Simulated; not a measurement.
Level of theory: DFT PBE, scalar-relativistic, plane waves, PAW. Settings: cutoff 420 eV, Γ-centred meshes spaced at most about 0.3 Å⁻¹, and about 0.25 Å⁻¹ or finer for metals (2π included), Gaussian smearing. No spin polarisation.

Each guess is relaxed in cell and atoms at zero pressure, on a coarse mesh first where it starts far from rest and then on a converged one. The steps can't lower the symmetry of the start, but it can rise. Energies are static (0 K, no zero-point motion).

Two unrelaxed guesses for Zr2Si2C:

Guess 1.

Space group P6/mmm (No. 191). a = 4.617 Å, b = 4.617 Å, c = 5.127 Å, α = 90.00°, β = 90.00°, γ = 120.00°
| atom | site | symmetry | x | y | z |
| --- | --- | --- | --- | --- | --- |
| Zr | 2d | -6m2 | 0.6667 | 0.3333 | 0.5000 |
| Si | 2e | 6mm | 0.0000 | 0.0000 | 0.7197 |
| C | 1a | 6/mmm | 0.0000 | 0.0000 | 0.0000 |

Guess 2.

Space group P-3m1 (No. 164). a = 3.994 Å, b = 3.994 Å, c = 6.782 Å, α = 90.00°, β = 90.00°, γ = 120.00°
```
atom  site  symmetry       x       y       z
  Zr    2d       3m. 0.3333  0.6667  0.6247
  Si    2d       3m. 0.3333  0.6667  0.2680
   C    1a      -3m. 0.0000  0.0000  0.0000
```

Question: Do they relax into the same structure? If not, which is lower?

Answer: No. Guess 2 ends lower, by 1.48 eV/atom. Guess 1: P6/mmm at 18.9 Å³/atom → P6/mmm at 22.8 Å³/atom; Guess 2: P-3m1 at 18.7 Å³/atom → P-3m1 at 15.9 Å³/atom. Counting C or Si atoms around Zr (for each partner element, those within 1.25 times its shortest distance or 1.15 times the sum of covalent radii, where it is the nearest in units of that sum or under 1.3), the end of guess 1 has Zr 6 and the end of guess 2 has Zr 7. The end of guess 2 holds Si–Si nets (shortest 2.32 Å); in the end of guess 1 the shortest Si–Si distance is 2.62 Å, near bonding range too. End of guess 1. Conventional cell: a = 4.632 Å, c = 6.132 Å. Zr has 3 Zr at 2.67 Å and 6 Si at 2.98 Å; around Si lie 1 C at 1.76 Å, 1 Si at 2.62 Å and 6 Zr at 2.98 Å; C has 2 Si at 1.76 Å. End of guess 2. Conventional cell: a = 3.516 Å, c = 7.422 Å. Zr is surrounded by 3 C at 2.38 Å, 3 Si at 2.79 Å, 1 Si at 3.03 Å and 3 Zr at 3.21 Å; Si has 3 Si at 2.32 Å, 3 Zr at 2.79 Å and 1 Zr at 3.03 Å; C is surrounded by 6 Zr at 2.38 Å.

Shaken at random and relaxed again, the end of guess 1 falls into a cell with space group P-1 (No. 2), 1.03 eV/atom lower, so it is a saddle point or a shallow minimum. Shaken at random and relaxed again, the end of guess 2 came back.
